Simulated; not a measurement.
Level: a composed functional ({exchange: r2scan, correlation: pbesol}), no spin polarisation; 500 eV; 3×5×3 (shifted by 0.5, 0, 0.5 steps) mesh; fermi-dirac occupations (width 0.1 eV); the program, fixed geometry.

Computed maps in the lattice plane spanned by a (left to right, 6.42 Å, 19 points from zero) and b (bottom to top, 3.68 Å, 11 points from zero), 91° apart, at height 0.759 along c. The fields are smooth PAW ones with compensation charges, not the true ones near nuclei.

Valence density. Digits on a logarithmic scale: 0 up to 0.03 e/Å³, each further digit a factor of 1.6, 9 from 1.3 e/Å³ up:
```
3332222237999996333
3332222236999996333
3344432335899974333
4578754344678753233
5899985444444432223
6999996444433222223
7999996444433221123
6999985444433222223
4789864334455532223
3455533334689864323
3333222235999985333
```

ELF. Ten even steps from '0' (0.04) to '9' (0.88):
```
5310011006985893025
4200000005986992035
1000000001799981023
0268610110157720021
1899970153000000000
5986992166420000000
6973892167631000000
4999981155300000000
0589830131012200000
0023100100389950011
2100000002999992024
```

The cell is Y2C. Which atoms lie within 0.2 Å of this plane, and where (fractions of a and b)?

Y at (0.15, 0.39), Y at (0.63, 0.89). The whole cell:
```
CELL_PARAMETERS angstrom
5.58906 3.14653 -0.12448
-1.87371 3.16504 0.04778
-0.13693 -2.09795 6.12432
ATOMIC_POSITIONS crystal
C 0.99095 0.97650 0.01349
C 0.48625 0.50184 0.97890
Y 0.15289 0.39034 0.75929
Y 0.63302 0.89180 0.78398
Y 0.37657 0.11796 0.23881
Y 0.87884 0.57996 0.22086
```

Origin: a known structure type with other elements, at an estimated volume, so it need not be a known compound. Caveats: the k mesh is coarse if the cell is a metal; atoms or cell far from equilibrium.

Timing: the run behind this (6 atoms in its input) took 2.1 min on one thread (processor not recorded). The program was a development build.
